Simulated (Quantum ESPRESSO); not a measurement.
# TiAs: single point with PBE

The system is TiAs.

```
Ti As
1.0
     0.00000    2.88157    2.88157
     2.88157    0.00000    2.88157
     2.88157    2.88157    0.00000
Ti As
1 1
Direct
  0.00000 0.00000 0.00000
  0.75000 0.75000 0.75000
```

The cell was built by a generator and needn't be a form met in nature.

```json
{
  "Program": "Quantum ESPRESSO 7.5",
  "Task": "single point",
  "Functional": "PBE",
  "Potentials or basis": "SSSP 1.3 efficiency PBE",
  "Cutoff": "748 eV",
  "Density cutoff": "5987 eV",
  "k mesh": "8 × 8 × 8",
  "Occupations": "fermi-dirac, width 0.05 eV",
  "Spin": "no spin polarisation"
}
```

| Property | Result |
| --- | --- |
| Pressure | 0.2 GPa |
| Band gap on the k mesh | none (metal or under the smearing width) |

Levels at points of the mesh, in eV from the Fermi level:
| k point | band 4 | band 5 | band 6 | band 7 | band 8 | band 9 | band 10 | band 11 | band 12 | band 13 |
| --- | --- | --- | --- | --- | --- | --- | --- | --- | --- | --- |
| (0.00, 0.00, 0.00) | -33.87 | -11.47 | -2.51 | -2.51 | -2.51 | 0.39 | 0.39 | 2.85 | 4.52 | 4.52 |
| (0.00, 0.00, -0.50) | -33.87 | -10.55 | -4.12 | -2.24 | -2.24 | 0.60 | 0.60 | 0.71 | 2.79 | 2.79 |
| (0.00, -0.50, -0.50) | -33.88 | -10.24 | -4.18 | -1.83 | -1.83 | -0.57 | 0.87 | 0.87 | 1.22 | 1.22 |

Wall time 24 s on 1 thread of Arm Neoverse V1 (shared host), peak memory 0.23 GiB.
